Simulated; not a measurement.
The calculation used DFT PBE, scalar-relativistic, plane waves, PAW. Each cell gets a short relaxation within its symmetry: 420 eV, a coarse mesh through Γ, smearing of 0.2 eV, at most 16 steps to 0.08 eV/Å and 0.8 GPa. No spin polarisation. Energies are free energies per atom, good to about 0.1 eV/atom between metallic cells, end volumes are rough, and groups of ends are read at 0.1 Å.

Two trial cells of ZnCdSe₄S₂, not yet relaxed:

A.

```yaml
crystal:
  lattice:
    - [4.67833, 0.00000, 0.00000]
    - [0.00000, 4.67833, 0.00000]
    - [0.00000, 0.00000, 9.04858]
  atoms:
    - { symbol: Zn, position: [0.00000, 0.00000, 0.50000] }
    - { symbol: Cd, position: [0.00000, 0.00000, 0.00000] }
    - { symbol: Se, position: [0.00000, 0.50000, 0.00000] }
    - { symbol: Se, position: [0.50000, 0.00000, 0.00000] }
    - { symbol: Se, position: [0.00000, 0.00000, 0.72467] }
    - { symbol: Se, position: [0.00000, 0.00000, 0.27533] }
    - { symbol: S, position: [0.50000, 0.50000, 0.76798] }
    - { symbol: S, position: [0.50000, 0.50000, 0.23202] }
```

B.

```yaml
crystal:
  lattice:
    - [6.70000, 0.00000, 0.00000]
    - [0.00000, 6.70000, 0.00000]
    - [0.00000, 0.00000, 4.23000]
  atoms:
    - { symbol: Zn, position: [0.00000, 0.00000, 0.00000] }
    - { symbol: Cd, position: [0.50000, 0.50000, 0.00000] }
    - { symbol: Se, position: [0.19500, 0.69500, 0.48000] }
    - { symbol: Se, position: [0.80500, 0.30500, 0.48000] }
    - { symbol: Se, position: [0.30500, 0.19500, 0.52000] }
    - { symbol: Se, position: [0.69500, 0.80500, 0.52000] }
    - { symbol: S, position: [0.00000, 0.50000, 0.20000] }
    - { symbol: S, position: [0.50000, 0.00000, 0.80000] }
```

Question: Does the order of the two change on relaxation?

Answer: As given, B is lower by 0.85 eV/atom. Relaxed, B is lower by 0.47 eV/atom, so the order holds. A goes from P4/mmm at 24.8 Å³/atom to P4/mmm at 35.5 Å³/atom and gains 0.70 eV/atom. B goes from P-4 at 23.7 Å³/atom to P-4 at 28.6 Å³/atom and gains 0.33 eV/atom. The closest pair in A goes from Zn–Se at 2.03 Å to S–S at 2.07 Å. The closest pair in B goes from Se–S at 2.19 Å to Se–S at 2.25 Å. At the end: counting S or Se atoms around Cd and Zn (for each partner element, those within 1.25 times its shortest distance or 1.15 times the sum of covalent radii, where it is the nearest in units of that sum or under 1.3), A has Zn 2, Cd 6 and B has Zn 4, Cd 4. A holds S–S pairs (shortest 2.07 Å); in B the shortest S–S distance is 4.61 Å.

No dispersion correction is applied, so the spacing and binding between layers, chains or molecules are poorly described (P-4), and this can change margins and order among such cells.

Run times: of two of the runs behind this (PBE cell relaxation; inputs of 8 atoms), the shorter needed 4.8 min of wall time and the longer 6.4 min, on one thread of Arm Neoverse N1. Launch command: `dft run input.yaml --threads 1 --pin off --max-ram 2560MiB --backend cpu --events-out ev --progress --plain --runs-dir out`. The hosts were shared, and the program was a development build.
